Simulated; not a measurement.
**AuCu3-type SrNi3**

The computed numbers are results of PBE, scalar-relativistic (collinear spin) in a plane-wave PAW code at 420 eV, 8×8×8 k-mesh, Gaussian smearing of 0.05 eV. The datasets are the program's generated set soft_2.

```
Sr Ni
1.0
     3.99465    0.00000    0.00000
     0.00000    3.99465    0.00000
     0.00000    0.00000    3.99465
Sr Ni
1 3
Direct
  0.00000 0.00000 0.00000
  0.00000 0.50000 0.50000
  0.50000 0.50000 0.00000
  0.50000 0.00000 0.50000
```

The start was a prototype's sites filled with these elements, not a measured cell.

Magnetic state: ferromagnetic, site spin moments Ni 0.40 μB.

The geometry was relaxed with PBE and stays fixed; the gap of the first row includes a band path, the others are on their meshes. A negative pressure means that the level wants a smaller cell.

```json
{"level": "PBE", "k-mesh": "8×8×8", "gap (eV)": "metal", "P (GPa)": "0.0", "largest spin moment (μB)": "0.40", "rough cost (core-min)": "–"}
{"level": "LDA", "k-mesh": "8×8×8", "gap (eV)": "metal", "P (GPa)": "-9.3", "largest spin moment (μB)": "0.38", "rough cost (core-min)": "–"}
{"level": "PBE with spin–orbit coupling, moments started along [001]", "k-mesh": "8×8×8", "gap (eV)": "metal", "P (GPa)": "0.0", "largest spin moment (μB)": "0.38", "rough cost (core-min)": "5"}
```

(1) What do the gap, the largest spin moment and the pressure become under r²SCAN (8×8×8, 500 eV)?

(2) Give the gap, the largest spin moment and the pressure for PBEsol (8×8×8).

1 further run on this cell is left out: an axis equivalent by symmetry, a state in doubt, or a level under which the cell is compressed.

Answers:

(1) Gap zero (metallic), pressure -2.7 GPa, largest spin moment 0.47 μB; cost of the order of 50 core-seconds.

(2) Gap zero (metallic), pressure -5.5 GPa, largest spin moment 0.40 μB.

**Why the levels differ.**

To first order a pressure P at this geometry moves the equilibrium volume by ΔV/V ≈ P/B0, with B0 = 76 GPa from PBE's equation of state: r²SCAN −2.67/76.2 = −3.5 %, about 15.4 Å³/atom; PBEsol −5.50/76.2 = −7.2 %, about 14.8 Å³/atom (from 15.94). These are estimates, not relaxations, and those over 6 % overshoot where the cell shrinks, since it stiffens.

The pressures rise from LDA over PBEsol to PBE. The gradient terms favour an uneven density and so weaken the binding; PBEsol's are smaller than PBE's, and LDA has none.

Site moments are integrated over atomic spheres, and over Gaussian weights of 0.5 Å with spin–orbit coupling, which catches less, so rows with and without it don't compare exactly; the coupling itself also lowers spin moments.

Levels after the first row that show no cost went on from its state.

Pressures are a third of the stress tensor's trace; costs are rough, on shared cores (Arm Neoverse V2).
